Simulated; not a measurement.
# In2O3: 113In nuclear quadrupole resonance

Cell: a COD entry whose atoms were relaxed with PBE, the cell held.

Space group R-3c:H (No. 167); a = 5.4870, c = 14.5100 Å, γ = 120.00°.

```csv
site,Wyckoff,site symmetry,x,y,z
In,12c,3.,0.0000,0.0000,0.8579
O,18e,.2,0.9626,0.3333,0.0833
```

One atom of each set is listed; the run and its k-mesh use a cell of 10 atoms with edges of 5.78, 5.78, 5.78 Å.

The numbers come from a DFT calculation (r2SCAN, plane waves and PAW, scalar-relativistic, 500 eV cutoff, Γ-centred 7×7×7 k-points, Fermi–Dirac smearing 0.02 eV).

113In: I = 9/2, Q = 761.0 mb (year-2017 value). Static lattice, zero field.

Task: The simulated lines lie at 3.77, 7.53, 11.3, 15.1 MHz. What are |C_Q|, η and |V_zz| at In?

Result: For I = 9/2 and η = 0 the lines are |C_Q|/24 times 1, 2, 3 and 4; η shifts the lowest up most. Here |C_Q| = 90.4 MHz, η = 0.00 and |V_zz| = 4.91 × 10²¹ V/m². The calculation gives V_zz positive; the lines don't show the sign. The site has 6 O at 2.12–2.26 Å.

An axis of threefold or higher order runs through In, so V_zz lies along it and η is zero.

Without spin–orbit coupling (the program notes it for In) the gradients can shift by some per cent, and by up to a factor of two, as the program warns.

Time and hardware: the run behind this (10 atoms in its input) needed 11 s of wall time on 4 threads of Arm Neoverse V2, with a peak memory of 1 GiB. The command was `dft run input.yaml --threads 4 --pin off --max-ram 8192MiB --backend cpu --events-out ev --progress --plain --runs-dir out`. The host was shared with other jobs. The program was a development build.
